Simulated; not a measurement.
**YH3O3: a single-point run**

The task is a single point on YH3O3 that gives the gradients at the nuclei.

Method: DFT, PBE, plane-wave PAW, default files, scalar-relativistic (as first typed).

**Experimental background.**

Yttrium hydroxide, Y(OH)₃: measured properties of the hexagonal phase

Q: What are the cell dimensions?
A: For the hexagonal phase, space group P6₃/m, reference works give a = 6.245 Å [1] and a = 6.24 Å [2], with c = 3.53 Å [2]. These, like all the figures below, are compiled values, suited to a general check of a calculation rather than a fine test.

Q: How far is yttrium from its oxygen neighbours?
A: Yttrium has nine oxygen neighbours, six at 2.42 Å and three at 2.54 Å [3]. The longer distance is unusual: in this structure all nine normally lie near 2.4 Å, so the wide split between the two sets is doubtful.

Q: Which vibrations are reported?
A: Infrared spectroscopy gives bands at 720 and 980 cm⁻¹, both assigned to Y–OH bending [4]. Such modes move mainly hydrogen, and their anharmonicity generally places the observed bands below the harmonic frequencies of a static calculation.

Q: What are the refractive indices?
A: At the sodium D line, the ordinary index is n_m = 1.676 and the extraordinary index is n_g = 1.714 [5], a difference of 0.038. Dispersion makes indices at this visible wavelength somewhat higher than those from a calculated electronic dielectric constant at zero frequency, with the ions held fixed.

Sources

[1] a printed reference work, on properties of rare earth oxides and hydroxides
[2] a printed reference work, on crystal structures of wurtzite and yttrium hydroxide type compounds
[3] a printed reference work, on crystal structures of metal hydroxides and trihalides
[4] a printed reference work, on infrared and Raman bands of inorganic coating compounds
[5] a printed reference work, on refractive indices of inorganic crystalline compounds

This is context; the session makes no direct comparison.

### 1 Starting point

It takes space group P6_3/m (No. 176, hexagonal). Conventional cell: a = 6.261 Å, b = 6.261 Å, c = 3.544 Å, α = 90.00°, β = 90.00°, γ = 120.00°. Y (site symmetry -6) is surrounded by 9 O at 2.41 to 2.45 Å. H (site symmetry m) has 1 O at 0.97 Å as nearest neighbours. Around O (site symmetry m) lie 1 H at 0.97 Å.

Structure file:

```
Y H O
1.0
     6.26100    0.00000    0.00000
    -3.13050    5.42219    0.00000
     0.00000    0.00000    3.54400
Y H O
2 6 6
Cartesian
  0.0000 3.6148 0.8860
  3.1305 1.8074 2.6580
  1.3011 0.7327 0.8860
  0.0160 1.4931 2.6580
  4.9759 0.7604 0.8860
  1.8294 4.6895 2.6580
  3.1145 3.9291 0.8860
  -1.8454 4.6618 2.6580
  1.5001 1.6825 0.8860
  -0.7070 2.1403 2.6580
  4.0539 0.4579 0.8860
  1.6304 3.7397 2.6580
  3.8375 3.2818 0.8860
  -0.9234 4.9643 2.6580
```

### 2 The calculation

Input file input.yaml:

```yaml
crystal:
  lattice:
    - [6.2610021421, 0.0, 0.0]
    - [-3.130501071, 5.4221869082, 0.0]
    - [0.0, 0.0, 3.544]
  atoms:
    - { symbol: "Y", position: [0.3333333333, 0.6666666667, 0.25] }
    - { symbol: "Y", position: [0.6666666667, 0.3333333333, 0.75] }
    - { symbol: H, position: [0.2753696155, 0.1351330996, 0.25] }
    - { symbol: H, position: [0.1402365159, 0.2753696155, 0.75] }
    - { symbol: H, position: [0.8648669004, 0.1402365159, 0.25] }
    - { symbol: H, position: [0.7246303845, 0.8648669004, 0.75] }
    - { symbol: H, position: [0.8597634841, 0.7246303845, 0.25] }
    - { symbol: H, position: [0.1351330996, 0.8597634841, 0.75] }
    - { symbol: O, position: [0.3947375594, 0.3102946984, 0.25] }
    - { symbol: O, position: [0.084442861, 0.3947375594, 0.75] }
    - { symbol: O, position: [0.6897053016, 0.084442861, 0.25] }
    - { symbol: O, position: [0.6052624406, 0.6897053016, 0.75] }
    - { symbol: O, position: [0.915557139, 0.6052624406, 0.25] }
    - { symbol: O, position: [0.3102946984, 0.915557139, 0.75] }
kpoints:
  mp_grid: { grid: [5, 5, 7] }
scf:
  occupations: { method: fixed }
  max_iter: 60
hamiltonian:
  xc: pbe
  pseudopotentials: { kind: paw }
output:
  forces: true
  stress: true
  populations: true
  efg:
    quadrupole_moments_barn: { H: 0.00285783, O: -0.02558 }
    contact_densities: true
```

Launch:

```bash
> dft run input.yaml --threads 1 --pin off --max-ram 2560MiB --backend cpu --events-out ev --progress --plain --runs-dir out
```

Q: Will this input give a usable result? If not, why, and what should change?

The program finished normally, with warnings (gradients without spin orbit). Convergence says nothing about whether the input makes sense.

Fixed occupations are right only where a gap separates filled from empty bands at every k-point. This system has one (3.86 eV on the mesh), so they are sound here.

The occupations need no remedy; a run with other occupations serves as a check.

Of two timed runs behind this (inputs of 14 atoms), the shorter took 6.6 s of wall time and the longer 41 s, on one thread of Intel Xeon Platinum 8488C (Sapphire Rapids). The hosts were shared, so the times are rough. The program was a development build.
